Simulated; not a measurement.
## YN (rocksalt): gap against strain (biaxial in x and y, z held)

YN in the rocksalt structure, relaxed with r2SCAN, then strained (biaxial in x and y, z held; changes of length per length, axes as in the cell below) with the atoms relaxed again within the symmetry that is left. Space group Fm-3m (No. 225), cubic; conventional cell a = 4.896 Å, 14.67 Å³ an atom. Around Y lie 6 N at 2.45 Å; around N lie 6 Y at 2.45 Å. The values are computed, spin-unpolarised, and not measurements.

```xyz
2
Lattice="0.0000 2.4480 2.4480 2.4480 0.0000 2.4480 2.4480 2.4480 0.0000" Properties=species:S:1:pos:R:3 pbc="T T T"
Y     0.0000    0.0000    0.0000
N     2.4480    2.4480    2.4480
```

Gaps are the least over each mesh (r2SCAN 10×10×10, HSE06 6×6×6 when unstrained) and the special points, which keep their unstrained names; stress is the change from the unstrained cell, compression positive.

```tsv
strain (%)	gap, r2SCAN (eV)	gap, HSE06 (eV)	edges, HSE06	in-plane stress, r2SCAN (GPa)	energy rise, r2SCAN (meV/atom)
-3.87	0.329	0.855	Γ → X	+21.09	66.6
0.0	0.582	1.094	Γ → X	0.00	0.0
+3.6	0.536	1.081	Γ → X	-12.02	44.1
+5.44	0.520	1.080	Γ → X	-16.15	94.2
```

Between zero and the nearest strains the slope of the HSE06 gap against strain is +0.062 eV per percent for negative and -0.004 for positive strain; it falls either way, as happens when edge states split or other valleys take over.

The meshes of the hybrids are coarse, so their gaps aren't converged to the digits shown.

Wall-clock times with 2 atoms in the input: r2SCAN single point (4 runs), 1.2 to 3.8 s each; HSE06 single point (4 runs), 11 to 35 s each. They ran on 2 to 4 threads of Arm Neoverse N1 or Arm Neoverse V1 (where recorded). Launch command of the longest: `dft run input.yaml --threads 4 --pin off --max-ram 3686MiB --backend cpu --events-out ev --progress --plain --runs-dir out`. Each time covers all that its run computed. Some hosts were shared, and the program was a development build.
